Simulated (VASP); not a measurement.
Wanted: the native input for a VASP 6.6.1 run.

```yaml
Task: single point
Functional: PBE
Potentials_or_basis: VASP PAW PBE potentials, release 64 (Zn, O)
Cutoff: 520 eV
k_mesh: 10 × 10 × 10
Occupations: fermi-dirac, width 0.02 eV
Spin: no spin polarisation
Dipole_correction: no
Further_INCAR_settings: ALGO = Fast; EDIFF = 1e-07; NBANDS = 16
```

The structure of ZnO lies in POSCAR:

```
ZnO
1.0
    0.0000000000      2.2763938208      2.3781486246
    2.2763938208      0.0000000000      2.3781486246
    2.2763938208      2.2763938208      0.0000000000
Zn O
1 1
Direct
    0.0000000000      0.0000000000      0.0000000000
    0.2500000000      0.2500000000      0.2500000000
```

The cell was built by a generator and needn't be a form met in nature.

The cell isn't the ideal one: uniaxial_z strain +4.5%.

One way to write it, as run:

INCAR

```
SYSTEM = ZnO
  PREC = Accurate
  ENCUT = 520
  EDIFF = 1E-7
  ISMEAR = -1
  SIGMA = 0.02
  LREAL = .FALSE.
  LASPH = .TRUE.
  NELM = 100
  ALGO = Fast
  ISIF = 2
  LWAVE = .FALSE.
  LCHARG = .FALSE.
  GGA = PE
  NBANDS = 16
```

KPOINTS

```
Automatic mesh
0
G
  10 10 10
  0 0 0
```

Potentials or basis: VASP PAW PBE potentials, release 64 (Zn, O).

The run is started by

```sh
$ cat potpaw_PBE.64/Zn/POTCAR potpaw_PBE.64/O/POTCAR > POTCAR
$ mpirun -np 1 vasp_std > vasp.out
```

Results of the run:

- Pressure: 0.7 GPa
- Band gap on the k mesh: 0.58 eV, direct

Run time: 12 s on 1 thread of Intel(R) Xeon(R) 6975P-C (Granite Rapids) (shared host), peak memory 0.16 GiB.
